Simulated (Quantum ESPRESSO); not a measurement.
# InP (I-4m2) in Quantum ESPRESSO: further runs, part 2 of 2

Quantum ESPRESSO 7.5.

**4. Relaxation of the atoms, PBEsol**

Contents of pw.in:

```
&CONTROL
  calculation = 'relax'
  prefix = 'pwscf'
  outdir = './tmp'
  pseudo_dir = './pseudo'
  tprnfor = .true.
  tstress = .true.
  disk_io = 'low'
  nstep = 40
  forc_conv_thr = 0.0001
  etot_conv_thr = 1d-05
/
&SYSTEM
  ibrav = 0
  nat = 2
  ntyp = 2
  ecutwfc = 88
  nbnd = 15
  occupations = 'smearing'
  smearing = 'gaussian'
  degauss = 0.00073499
/
&ELECTRONS
  conv_thr = 4d-10
  electron_maxstep = 120
  mixing_beta = 0.5
/
&IONS
  ion_dynamics = 'bfgs'
/
ATOMIC_SPECIES
In   114.8180 In.upf
P     30.9738 P.upf
CELL_PARAMETERS angstrom
   0.0000000000    2.9406000000    2.9111940000
   2.9406000000    0.0000000000    2.9111940000
   2.9406000000    2.9406000000    0.0000000000
ATOMIC_POSITIONS crystal
In     0.0000000000    0.0000000000    0.0000000000
P      0.2500000000    0.2500000000    0.2500000000
K_POINTS automatic
8 8 8 0 0 0
```

Launch:

```
OMP_NUM_THREADS=1 pw.x -in pw.in > pw.out
```

Run time: 86 s. Hardware: 1 thread of AMD EPYC 7R43 (Zen 3), shared host; peak memory 0.13 GiB.

It converged, with:

```yaml
Free_energy: -1992.7951 eV
Pressure_after_relaxing: 0.7 GPa
Band_gap_on_the_k_mesh: 0.58 eV, direct
```

Stress tensor (GPa, compression positive):
```
0.55 0.00 0.00
0.00 0.55 0.00
0.00 0.00 0.95
```

Final structure:
```
In P
1.0
     0.00000    2.94060    2.91119
     2.94060    0.00000    2.91119
     2.94060    2.94060    0.00000
In P
1 1
Direct
  0.00000 0.00000 0.00000
  0.25000 0.25000 0.25000
```

Levels at points of the mesh, in eV from the valence-band top:
```csv
k point,band 5,band 6,band 7,band 8,band 9,band 10,band 11,band 12,band 13,band 14
"(0.00, 0.00, 0.00)",-14.09,-11.58,-0.05,-0.05,0.00,0.58,3.98,3.99,3.99,8.33
"(0.00, 0.00, -0.50)",-14.08,-9.83,-5.83,-1.05,-0.98,1.37,4.66,4.74,6.94,9.30
"(0.00, -0.50, -0.50)",-14.06,-9.18,-5.86,-2.36,-2.36,1.62,2.16,9.05,9.45,9.51
"(-0.50, -0.50, 0.00)",-14.05,-9.15,-5.80,-2.42,-2.42,1.57,2.07,9.14,9.47,9.47
```

Caveat: the relaxation stopped at its first step, so nothing moved; spin-orbit coupling is left out, which moves the levels of the heavy elements.

**5. Relaxation of the atoms, PBEsol**

This run uses another cell than the first one, of 25.43 Å³/atom, 1.010 times its volume.

Changes to pw.in since step 4:

```diff
@@ -34,5 +34,5 @@
 CELL_PARAMETERS angstrom
-   0.0000000000    2.9406000000    2.9111940000
-   2.9406000000    0.0000000000    2.9111940000
-   2.9406000000    2.9406000000    0.0000000000
+   0.0000000000    2.9553030000    2.9553030000
+   2.9406000000    0.0147030000    2.9406000000
+   2.9406000000    2.9406000000    0.0147030000
 ATOMIC_POSITIONS crystal
```

Potentials or basis: PseudoDojo 0.4.1 SR PBEsol standard.

Launch:

```
OMP_NUM_THREADS=1 pw.x -in pw.in > pw.out
```

pw.out:

```text
This program is part of the open-source Quantum ESPRESSO suite
     for quantum simulation of materials; please cite
[... 9 lines left out ...]
     --------------------
     sticks:   dense  smooth     PW     G-vecs:    dense   smooth      PW
     Sum        1503    1503    439                38373    38373    6179

     Using Slab Decomposition

     bravais-lattice index     =            0
     lattice parameter (alat)  =       7.8980  a.u.
     unit-cell volume          =     343.1813 (a.u.)^3
     number of atoms/cell      =            2
     number of atomic types    =            2
     number of electrons       =        18.00
     number of Kohn-Sham states=           15
     kinetic-energy cutoff     =      88.0000  Ry
     charge density cutoff     =     352.0000  Ry
     scf convergence threshold =      4.0E-10
     mixing beta               =       0.5000
     number of iterations used =            8  plain     mixing
     energy convergence thresh.=      1.0E-05
     force convergence thresh. =      1.0E-04
     Exchange-correlation= PBESOL
                           (   1   4  10   8   0   0   0)
     nstep                     =           40

     celldm(1)=   7.897977  celldm(2)=   0.000000  celldm(3)=   0.000000
     celldm(4)=   0.000000  celldm(5)=   0.000000  celldm(6)=   0.000000

     crystal axes: (cart. coord. in units of alat)
               a(1) = (   0.000000   0.707107   0.707107 )
               a(2) = (   0.703589   0.003518   0.703589 )
               a(3) = (   0.703589   0.703589   0.003518 )

     reciprocal axes: (cart. coord. in units 2 pi/alat)
               b(1) = ( -0.710642  0.707107  0.707107 )
               b(2) = (  0.710642 -0.714213  0.714213 )
               b(3) = (  0.710642  0.714213 -0.714213 )

     PseudoPot. # 1 for In read from file:
     In.upf
     Pseudo is Norm-conserving + core correction, Zval = 13.0
     Generated using ONCVPSP code by D. R. Hamann
     Using radial grid of 1940 points,  6 beta functions with:
                l(1) =   0
                l(2) =   0
                l(3) =   1
                l(4) =   1
                l(5) =   2
                l(6) =   2

     PseudoPot. # 2 for P  read from file:
     P.upf
     Pseudo is Norm-conserving + core correction, Zval =  5.0
     Generated using ONCVPSP code by D. R. Hamann
     Using radial grid of 1298 points,  6 beta functions with:
                l(1) =   0
                l(2) =   0
                l(3) =   1
                l(4) =   1
                l(5) =   2
                l(6) =   2

     atomic species   valence    mass     pseudopotential
     In               13.00   114.81800     In( 1.00)
     P                 5.00    30.97380     P ( 1.00)

      4 Sym. Ops. (no inversion) found

   Cartesian axes

     site n.     atom                  positions (alat units)
         1        In     tau(   1) = (   0.0000000   0.0000000   0.0000000  )
         2        P      tau(   2) = (   0.3517944   0.3535534   0.3535534  )

     number of k points=    95  Gaussian smearing, width (Ry)=  0.0007
                       cart. coord. in units 2pi/alat
        k(    1) = (   0.0000000   0.0000000   0.0000000), wk =   0.0039062
        k(    2) = (   0.0888303   0.0892767  -0.0892767), wk =   0.0156250
        k(    3) = (   0.1776606   0.1785533  -0.1785533), wk =   0.0156250
        k(    4) = (   0.2664909   0.2678300  -0.2678300), wk =   0.0156250
        k(    5) = (  -0.3553212  -0.3571067   0.3571067), wk =   0.0078125
        k(    6) = (   0.1776606   0.0000000   0.0000000), wk =   0.0078125
[... 87 lines left out ...]
        k(   94) = (   0.7106423  -0.3535534  -0.3535534), wk =   0.0078125
        k(   95) = (   0.3553212  -0.7106601   0.0035533), wk =   0.0078125

     Dense  grid:    38373 G-vectors     FFT dimensions: (  48,  48,  48)

     Initial potential from superposition of free atoms

     starting charge      17.9964, renormalised to      18.0000
     Starting wfcs are   13 randomized atomic wfcs +    2 random wfcs

     Self-consistent Calculation

     iteration #  1     ecut=    88.00 Ry     beta= 0.50
     Davidson diagonalization with overlap
     ethr =  1.00E-02,  avg # of iterations =  4.5
[... 571 lines left out ...]
          total   stress  (Ry/bohr**3)                   (kbar)     P=        0.09
   0.00000048  -0.00000000   0.00000000            0.07       -0.00        0.00
   0.00000000   0.00000065  -0.00004605            0.00        0.10       -6.77
  -0.00000000  -0.00004605   0.00000065           -0.00       -6.77        0.10

     BFGS Geometry Optimization
     Energy error            =      1.9E-05 Ry
     Gradient error          =      3.1E-03 Ry/Bohr

     number of scf cycles    =   1
     number of bfgs steps    =   0
[... 554 lines left out ...]
     number of scf cycles    =   2
     number of bfgs steps    =   1

     energy             old  =    -146.4677690868 Ry
     energy             new  =    -146.4677848164 Ry

     CASE: energy            _new < energy            _old

     new trust radius        =       0.0033703269 bohr
     new conv_thr            =            6.3E-12 Ry

ATOMIC_POSITIONS (crystal)
In              -0.0005789403        0.0005789403        0.0005789403
P                0.2505789403        0.2494210597        0.2494210597
[... 559 lines left out ...]
     number of scf cycles    =   3
     number of bfgs steps    =   2

     energy             old  =    -146.4677848164 Ry
     energy             new  =    -146.4677950822 Ry

     CASE: energy            _new < energy            _old

     new trust radius        =       0.0029801939 bohr
     new conv_thr            =            4.1E-12 Ry

ATOMIC_POSITIONS (crystal)
In              -0.0008470915        0.0008470915        0.0008470915
P                0.2508470915        0.2491529085        0.2491529085
[... 544 lines left out ...]
     atom    1 type  1   force =     0.00000857    0.00000000   -0.00000000
     atom    2 type  2   force =    -0.00000857   -0.00000000    0.00000000

     Total force =     0.000012     Total SCF correction =     0.000003
     SCF correction compared to forces is large: reduce conv_thr to get better values

     Computing stress (Cartesian axis) and pressure

          total   stress  (Ry/bohr**3)                   (kbar)     P=       -0.02
  -0.00000029   0.00000000   0.00000000           -0.04        0.00        0.00
   0.00000000  -0.00000008  -0.00002924            0.00       -0.01       -4.30
   0.00000000  -0.00002924  -0.00000008            0.00       -4.30       -0.01

     Energy error            =      2.9E-06 Ry
     Gradient error          =      8.6E-06 Ry/Bohr

     bfgs converged in   4 scf cycles and   3 bfgs steps
     (criteria: energy <  1.0E-05 Ry, force <  1.0E-04 Ry/Bohr)

     End of BFGS Geometry Optimization

     Final energy             =    -146.4677980191 Ry

Begin final coordinates

ATOMIC_POSITIONS (crystal)
In              -0.0008470915        0.0008470915        0.0008470915
P                0.2508470915        0.2491529085        0.2491529085
End final coordinates

=------------------------------------------------------------------------------=
   JOB DONE.
=------------------------------------------------------------------------------=
```

Wall time 5.9 min (1 thread of AMD EPYC 7R43 (Zen 3), shared host); peak memory 0.16 GiB.

What came out:

- Free energy: -1992.7959 eV
- Energy gained by relaxing: 0.2 meV/atom
- Ionic steps: 4
- Pressure after relaxing: 0.0 GPa
- Band gap on the k mesh: 0.52 eV, direct

Step by step:
```csv
step,energy change (eV),largest force (eV/Å),pressure (GPa)
1,0.0000,0.0788,0.01
2,-0.0002,0.0534,0.00
3,-0.0004,0.0251,0.00
4,-0.0004,0.0002,0.00
```

Final structure:
```
In P
1.0
     0.00000    2.95530    2.95530
     2.94060    0.01470    2.94060
     2.94060    2.94060    0.01470
In P
1 1
Cartesian
  0.0050 0.0000 0.0000
  1.4653 1.4777 1.4777
```

Caveat: spin-orbit coupling is left out, which moves the levels of the heavy elements. PBEsol gaps usually lie below the measured ones, often by a third to a half.

**6. Relaxation of the atoms, PBEsol**

This run uses another cell than the first one, of 25.43 Å³/atom, 1.010 times its volume.

Changes to pw.in since step 5:

```diff
@@ -34,5 +34,5 @@
 CELL_PARAMETERS angstrom
-   0.0000000000    2.9553030000    2.9553030000
-   2.9406000000    0.0147030000    2.9406000000
-   2.9406000000    2.9406000000    0.0147030000
+   0.0000000000    2.9258970000    2.9258970000
+   2.9406000000   -0.0147030000    2.9406000000
+   2.9406000000    2.9406000000   -0.0147030000
 ATOMIC_POSITIONS crystal
```

Potentials or basis: PseudoDojo 0.4.1 SR PBEsol standard.

Launch:

```
OMP_NUM_THREADS=1 pw.x -in pw.in > pw.out
```

It took 6.5 min on 1 thread of AMD EPYC 7R43 (Zen 3), shared host; peak memory 0.18 GiB.

The run converged. Its results:

```
Free energy               : -1992.7959 eV
Energy gained by relaxing : 0.2 meV/atom
Ionic steps               : 4
Pressure after relaxing   : 0.0 GPa
Band gap on the k mesh    : 0.52 eV, direct
```

Stress tensor (GPa, compression positive):
```
0.00 0.00 0.00
0.00 0.00 0.43
0.00 0.43 0.00
```

The path:
```
step  energy change (eV)  largest force (eV/Å)  pressure (GPa)
   1              0.0000                0.0788            0.01
   2             -0.0002                0.0534            0.00
   3             -0.0004                0.0251            0.00
   4             -0.0004                0.0002            0.00
```

Final structure:
```
In P
1.0
     0.00000    2.92590    2.92590
     2.94060   -0.01470    2.94060
     2.94060    2.94060   -0.01470
In P
1 1
Direct
  0.00085 0.99915 0.99915
  0.24915 0.25085 0.25085
```

Levels at points of the mesh, in eV from the valence-band top:
| k point | band 5 | band 6 | band 7 | band 8 | band 9 | band 10 | band 11 | band 12 | band 13 | band 14 |
| --- | --- | --- | --- | --- | --- | --- | --- | --- | --- | --- |
| (0.00, 0.00, 0.00) | -14.07 | -11.51 | -0.06 | -0.03 | 0.00 | 0.52 | 3.93 | 3.99 | 4.04 | 8.28 |
| (0.00, 0.00, -0.50) | -14.06 | -9.82 | -5.79 | -1.00 | -0.96 | 1.38 | 4.71 | 4.73 | 6.92 | 9.24 |
| (0.00, -0.50, -0.50) | -14.04 | -9.15 | -5.80 | -2.40 | -2.29 | 1.61 | 2.14 | 9.01 | 9.40 | 9.42 |
| (-0.50, 0.00, 0.00) | -14.06 | -9.78 | -5.76 | -1.04 | -1.00 | 1.30 | 4.66 | 4.68 | 6.91 | 9.26 |
| (-0.50, 0.00, -0.50) | -14.04 | -9.15 | -5.80 | -2.35 | -2.35 | 1.62 | 2.13 | 8.99 | 9.41 | 9.43 |

Caveat: spin-orbit coupling is left out, which moves the levels of the heavy elements.
